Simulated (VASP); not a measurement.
Crystal: ReSe2.

```
Re Se
1.0
     3.72076    0.00000    0.00000
    -1.86038    3.22227    0.00000
     0.00000    0.00000    6.00236
Re Se
1 2
Direct
  0.00000 0.00000 0.00000
  0.33333 0.66667 0.25200
  0.66667 0.33333 0.74800
```

The cell comes from a database or a generator and needn't be the stable form of this composition.

Base run:

- Program: VASP 6.6.1
- Functional: PBEsol
- Potentials or basis: VASP PAW PBE potentials, release 64 (Re, Se)
- Cutoff: 520 eV
- k mesh: 6 × 6 × 3
- Occupations: gaussian, width 0.05 eV
- Spin: collinear spin, ferromagnetic start
- Starting moments: [1.0, 0.0, 0.0] μB

Its results: pressure -13.6 GPa; site moments Re +0.93; Se -0.02 μB; largest force 1.316 eV/Å.

Question: The run is repeated on the same cell with these changes: further incar settings from ALGO = Normal; EDIFF = 1e-06; NBANDS = 20 to ALGO = Normal; EDIFF = 1e-07; NBANDS = 20; fixed moment from none to 3 μB. What comes out?

Answer: Pressure -8.0 GPa; site moments Re +2.39; Se +0.14 μB; largest force 1.068 eV/Å.

Caveats: the PAW data sets were made with another functional, which shifts forces and pressure a little; this functional lacks dispersion, which binds the layers, so the pressure and a relaxed spacing across them are unreliable; the moment is held away from its start (some runs); the total moment is fixed, so each spin has its own Fermi level (some runs).

Timing: of two timed runs behind this (PBEsol single point; inputs of 3 atoms), the shorter took 36 s of wall time and the longer 38 s, on one MPI rank of Intel Xeon 6975P-C (Granite Rapids). Launch command: `mpirun -np 1 vasp_std > vasp.out`. The hosts were shared, so the times are rough.
